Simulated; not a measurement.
**Is this K₂PdBr₄ structure a true minimum?**

It was reached by relaxing an invented guess, and it needn't be the stable form of this composition.

Level of theory: DFT PBE, scalar-relativistic, plane waves, PAW. Settings: cutoff 420 eV, Γ-centred mesh 6×6×6 on the computed 7-atom cell, Gaussian smearing of 0.02 eV; no spin polarisation.

The cell below (7 atoms, space group I4/mmm (No. 139)) is relaxed within its symmetry.

```
CELL_PARAMETERS angstrom
-3.78467 3.78467 4.42955
3.78467 -3.78467 4.42955
3.78467 3.78467 -4.42955
ATOMIC_POSITIONS crystal
K 0.75000 0.25000 0.50000
K 0.25000 0.75000 0.50000
Pd 0.50000 0.50000 0.00000
Br 0.26930 0.26930 0.53859
Br 0.26930 0.73070 0.00000
Br 0.73070 0.73070 0.46141
Br 0.73070 0.26930 0.00000
```

For the test it was strained at random (σ = 1.5 % a component), the atoms were moved at random (σ = 0.05 Å), and all was relaxed again on a coarse 4×4×4 mesh (in the run’s order of axes) with 0.10 eV smearing, with no symmetry imposed.

Question: Does it come back?

Answer: It returns, within 1 meV/atom of the unmoved cell on that mesh and with the same symmetry when read at 0.1 Å (C2/m at 0.01 Å, so small strains and shifts remain). So it is stable against the distortions that fit this cell and that this random move excites. Modes that don't fit the cell aren't tested.

Wall time of the runs with 7 atoms in the input, where recorded: PBE single point, 6.8 s; PBE cell relaxation (2 runs), 71 s to 3.1 min each. They ran on one thread of Arm Neoverse V1. The times give a sense of scale, and aren't a controlled comparison. The hosts were shared, and the program was a development build.
